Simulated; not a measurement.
KSi: start and end of a relaxation

A trial structure of KSi was built thus: species swapped into a sheet modelled on a layer of PrSn, with K on the Pr sites and Si on the Sn sites. The dimensions are guesses.

The sheet is periodic along a and b; c holds vacuum. Symmetry isn't written into the files.

start.xyz

```xyz
4
Lattice="4.1583 0.0000 0.0000 0.0000 4.1583 0.0000 0.0000 0.0000 18.0000" Properties=species:S:1:pos:R:3 pbc="T T F"
K     0.0000    2.0792    7.7261
K     2.0792    0.0000   10.2739
Si    0.0000    2.0792   10.7641
Si    2.0792    0.0000    7.2359
```

Theory: DFT PBE, scalar-relativistic, plane waves, PAW. Cutoff 420 eV, Gaussian smearing, Γ-centred meshes. In-plane cell and atoms relax first on a coarse mesh and then on a finer one. In metals the finer mesh still leaves noise of several meV/atom or more. The steps can't lower the symmetry of their start. No spin polarisation.

end.xyz

```xyz
4
Lattice="3.5197 0.0000 0.0000 0.0000 3.5197 0.0000 0.0000 0.0000 35.1579" Properties=species:S:1:pos:R:3 pbc="T T F"
K     0.0000    1.7598    6.1519
K     1.7598    0.0000   11.8481
Si    0.0000    1.7598    9.4304
Si    1.7598    0.0000    8.5696
```

The symmetry stays p4/nmm (No. 64). The area per atom shrinks by 28.4 %, from 4.3 to 3.1 Å². The shortest distance goes from 2.98 Å (K–Si) to 2.63 Å (Si–Si). The energy falls by about 1.3 eV/atom (the start's value is from the coarse mesh). The program sets the height of the box itself, so the height of the cell differs between start and end.

```json
{
 "Layer group": "p4/nmm (No. 64)",
 "In-plane cell": "a = 3.520 Å, b = 3.520 Å, γ = 90.0°",
 "Area per atom": "3.10 Å²",
 "Thickness between the outermost nuclei": "5.70 Å",
 "Energy over the elements": "+0.31 eV/atom",
 "Gap on the 14×14×1 mesh of the 4-atom cell": "0 eV (a metal)"
}
```

Formation energies are uncorrected and refer to the elements' standard structures at the same level. A positive value: parting into the elements would lower its energy.

The last run used Gaussian smearing of 0.10 eV. A structure relaxed within its symmetry needn't be a true minimum. In all, the 5 runs took 5.9 min on 1 thread of Intel(R) Xeon(R) Platinum 8259CL CPU @ 2.50GHz (Skylake/Cascade Lake), with other jobs on the host.
